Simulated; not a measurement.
## Which arrangement of a defect in cubic perovskite SrTiO3 is lowest?

Calculated with an electronic-structure code (density functional theory, PAW, plane waves); no spin–orbit coupling unless a column names it. Supercell Sr8Ti8O24Ag, charge +1, a = 7.783 Å, b = 7.783 Å, c = 7.783 Å, α = 90.00°, β = 90.00°, γ = 90.00°, the single k point (¼, ¼, ¼) without its symmetry partners. All starts hold the same atoms, so total energies compare directly. Each was relaxed with PBEsol in a fixed cell; other functionals are single points on PBEsol atoms.

Starts (places in fractions of the cell):
- start 1: an added Ag started as a split pair with a Ti atom at (0.250, 0.250, 0.250)
- start 2: Ag started on an O site and O started in the widest void, 1.95 Å apart on the ideal sites at (0.250, 0.250, 0.500; 0.250, 0.500, 0.500)
- start 3: Ag started midway between two neighbours at (0.375, 0.375, 0.500)
- start 4: Ag started at a second open point at (0.250, 0.500, 0.500)
- start 5: Ag started in the widest void at (0.500, 0.750, 0.500)

Q: Which start is likely to end lowest, and by about how much?

A: PBEsol: start 2, start 3, start 4 (one structure), by 0.02 eV over the next; r²SCAN: start 2, start 3, start 4 (one structure), by 0.04 eV over the next.

| start | PBEsol energy above the lowest (eV) | r²SCAN energy above the lowest (eV) | moment (μB; PBEsol, r²SCAN) | nearest atoms at the end (Å) |
| --- | --- | --- | --- | --- |
| start 1 | 0.88 | 1.09 | 0 (no spin) | O 2.10, O 2.10, Ti 2.46, Ti 2.46 |
| start 2 | 0.00 | 0.00 | 0 (no spin) | O 2.18, O 2.20, O 2.21, O 2.22 |
| start 3 | 0.00 | 0.00 | 0 (no spin) | O 2.18, O 2.19, O 2.21, O 2.23 |
| start 4 | 0.00 | 0.00 | 0 (no spin) | O 2.19, O 2.19, O 2.22, O 2.22 |
| start 5 | 0.02 | 0.04 | 0 (no spin) | O 2.13, O 2.15, O 2.22, O 2.31 |

The functionals agree on the lowest. The two lowest structures lie within 0.04 eV by r²SCAN, inside the errors of such a cell. In start 1, start 2 an atom moved over 1.2 Å, so the end is another structure than the start's name says.

Nearest atoms count from the first placed atom, else from the first vacant site. Each end is a point of small forces, not tested as a minimum, and a lower structure may exist that no start reached. The ideal cubic host may itself distort, and open points of one kind can be equal by symmetry.

Wall times with 41 atoms in the input: r2SCAN single point (5 runs), 18 to 19 s each; PBEsol relaxation (5 runs), 41 s to 1.8 min each. They ran on 7 threads of Arm Neoverse V2. Launch command: `dft run in.yaml --threads 7 --pin off --max-ram 13300MiB --runs-dir r --events-out ev --progress --plain`. Each time covers all that its run computed. The machines were shared, and the program was a development build.
